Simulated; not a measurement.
LiGaH₄ in 7 trial structures

LiGaH₄ was placed in 7 structures, borrowed from other compounds or built from prototypes, and relaxed with PBEsol and then r2SCAN+rVV10 in a PAW code, symmetry kept. Energies are static, from a final single point; gaps are the least over its mesh and special points. The cells were built from prototypes, so some may not be known phases; spin polarisation is off.

| start | ends in | volume (Å³/atom) | energy, r2SCAN+rVV10 (meV/atom) | gap, r2SCAN+rVV10 (eV) | shaken (PBEsol) |
| --- | --- | --- | --- | --- | --- |
| BaSrI4 type (No. 166) | R-3m | 7.93 | 289 | metal | falls 247 meV |
| NaHoF4 type (No. 123) | P4/mmm | 7.55 | 335 | metal | falls 237 meV |
| AlSbO4 type (No. 65) | Cmmm | 8.71 | 105 | 1.00 | falls 70 meV |
| CuTeO4 type (No. 65) | Cmmm | 8.71 | 105 | 1.00 | falls 70 meV |
| BPS4 type (No. 23) | I-42m | 10.16 | 1 | 3.87 | returns (6 atoms) |
| CaPbI4 type (No. 12) | C2/m | 9.33 | 121 | 3.08 | falls 104 meV |
| InPS4 type (No. 82) | I-4 | 13.13 | 0 | 5.06 | returns (6 atoms) |

Energies count from the lowest cell; the last column tells what a randomly displaced small cell does when relaxed without symmetry, which tests only the distortions that fit it.

The two lowest cells, from InPS4 type (No. 82) and BPS4 type (No. 23), differ by 1 meV an atom, too little for a functional to decide. With PBEsol some shaken cells land within 15 meV an atom of the lowest symmetric one. Other structures, not tried here, could lie lower.

The start from CuTeO4 type (No. 65) relaxes into the same structure as AlSbO4 type (No. 65). The falls are PBEsol's, in meV an atom on the shaken cell's own mesh; a cell that falls isn't a minimum, and its place in the table may change once it distorts.

The cells in order of energy (the first three):
- InPS4 type (No. 82): I-4, 13.13 Å³ an atom. Li is surrounded by 4 H at 1.85 Å; Ga is surrounded by 4 H at 1.58 Å; H is surrounded by 1 Ga at 1.58 Å and 1 Li at 1.85 Å.
- BPS4 type (No. 23): I-42m, 10.16 Å³ an atom. Li is surrounded by 4 H at 2.05 Å; Ga is surrounded by 4 H at 1.58 Å; H is surrounded by 1 Ga at 1.58 Å and 1 Li at 2.05 Å.
- AlSbO4 type (No. 65): Cmmm, 8.71 Å³ an atom. Li is surrounded by 6 H at 1.91–2.00 Å; Ga is surrounded by 6 H at 1.64–1.83 Å; H is surrounded by 1 Ga at 1.64 Å and 2 Li at 1.91 Å; H is surrounded by 2 Ga at 1.83 Å and 1 Li at 2.00 Å.

The lowest symmetric cell:
```yaml
crystal:
  lattice:
    - [-2.48527, 2.48527, 3.18974]
    - [2.48527, -2.48527, 3.18974]
    - [2.48527, 2.48527, -3.18974]
  atoms:
    - { symbol: Li, position: [0.00000, 0.00000, 0.00000] }
    - { symbol: Ga, position: [0.75000, 0.25000, 0.50000] }
    - { symbol: H, position: [0.05961, 0.58973, 0.87170] }
    - { symbol: H, position: [0.71804, 0.18791, 0.12830] }
    - { symbol: H, position: [0.81209, 0.94039, 0.53012] }
    - { symbol: H, position: [0.41027, 0.28196, 0.46988] }
```

Wall-clock times with 6 atoms in the input: r2SCAN+rVV10 single point (7 runs), 7.1 to 34 s each; PBEsol relaxation (14 runs), 10 s to 3.6 min each; r2SCAN+rVV10 relaxation (7 runs), 17 s to 3.2 min each. They ran on 2 threads of various AMD EPYC, Arm Neoverse and Intel Xeon processors. Launch command: `dft run input.yaml --threads 2 --pin off --max-ram 2211MiB --backend cpu --events-out ev --progress --plain --runs-dir out`. This isn't a like-for-like benchmark. The hosts were shared with other jobs. The program was a development build.
